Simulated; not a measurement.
**Relaxing Te₃S₂**

Level of theory: DFT r2SCAN, scalar-relativistic, plane waves, PAW. Cutoff 500 eV, Γ-centred k mesh, Gaussian smearing, no spin polarisation in the final step.

This is the end of a relaxation of cell and atoms.

```
Te S
1.0
     3.81820    0.00000    0.00000
    -1.90910    3.30665    0.00000
     0.00000    0.00000   11.45994
Te S
3 2
Cartesian
  0.0000 0.0000 0.0000
  0.0000 2.2044 6.7488
  1.9091 1.1022 4.7111
  0.0000 2.2044 1.5419
  1.9091 1.1022 9.9181
```

Energies over the elements count from the elements' standard structures at the same level, with no empirical corrections.

**Question.** What space group does it have?

**Answer.** P-3m1 (No. 164). Conventional cell: a = 3.818 Å, c = 11.460 Å. Around Te on Wyckoff site a (1 atom of the primitive cell) lie 6 S at 2.69 Å; Te on Wyckoff site d (2 atoms of the primitive cell) is coordinated by 3 Te at 3.00 Å; around S lie 3 Te at 2.69 Å.

**Question.** How far does it lie from the elements in energy?

**Answer.** 0.26 eV/atom.

**Question.** Is it a metal?

**Answer.** Yes, bands cross the Fermi level on the 12×12×4 mesh.

The final run used a 12×12×4 mesh on its 5-atom cell and 0.10 eV smearing. For metals, differences of a few meV/atom aren't resolved. No dispersion correction is applied, so the spacing between layers, chains or molecules is poorly fixed, and with it the volume and density. Spin–orbit coupling is left out. The cell came from a trial start, so Te₃S₂ may not exist in this structure.

Run times: 5 timed runs behind this (inputs of 3 to 32 atoms) took 20 s to 7.6 min of wall time each (median 41 s), on 1 to 10 threads of Intel Xeon Platinum 8259CL (Skylake/Cascade Lake), where recorded. For example: r2SCAN single point, 20 s on one thread; r2SCAN cell relaxation (2 runs), 5.1 to 7.6 min each on one thread. Each time covers all that its run computed. Some hosts were shared, so the times are rough. The program was a development build.
